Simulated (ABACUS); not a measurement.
Runs of ABACUS 3.10.1 on CrN. It takes space group Pm-3m (No. 221, cubic). Conventional cell: a = 2.509 Å, b = 2.509 Å, c = 2.509 Å, α = 90.00°, β = 90.00°, γ = 90.00°. Cr (site symmetry m-3m) is surrounded by 8 N at 2.17 Å. N (site symmetry m-3m) is surrounded by 8 Cr at 2.17 Å. The cell was built by a generator and needn't be a form met in nature.

```tsv
cell	gap on the mesh (eV)	pressure (GPa)	moment (μB)
cell strained by +0.03 along c	none	-7.9	0.93
cell strained by -0.03 along c	none	10.6	0.81
cell strained by +0.06 along c	none	(b)	(a)
cell strained by -0.06 along c	none	(c)	0.72
as given	none	0.3	0.88
```

Alike in all rows: task single point; level PBE; potentials or basis PseudoDojo NC SR 0.4.1 PBE standard, plane waves; spin collinear, ferromagnetic start; k mesh 8 × 8 × 8; cutoff (eV) 1293; smearing fermi-dirac 0.05 eV.

**Question.** Fill in the values left out.

**Answer.** (a) 0.98; (b) -14.3; (c) 23.4.

Caveats: a cell with one magnetic atom can't hold antiferromagnetic order, which such compounds often take.

A gap of «none» marks a metal or a gap under the smearing width.

Run times: 5 timed runs behind this (PBE single point; inputs of 2 atoms) took 15 to 34 s of wall time each (median 31 s), on 4 MPI ranks of Intel Xeon Platinum 8259CL (Skylake/Cascade Lake). The hosts were shared with other jobs.
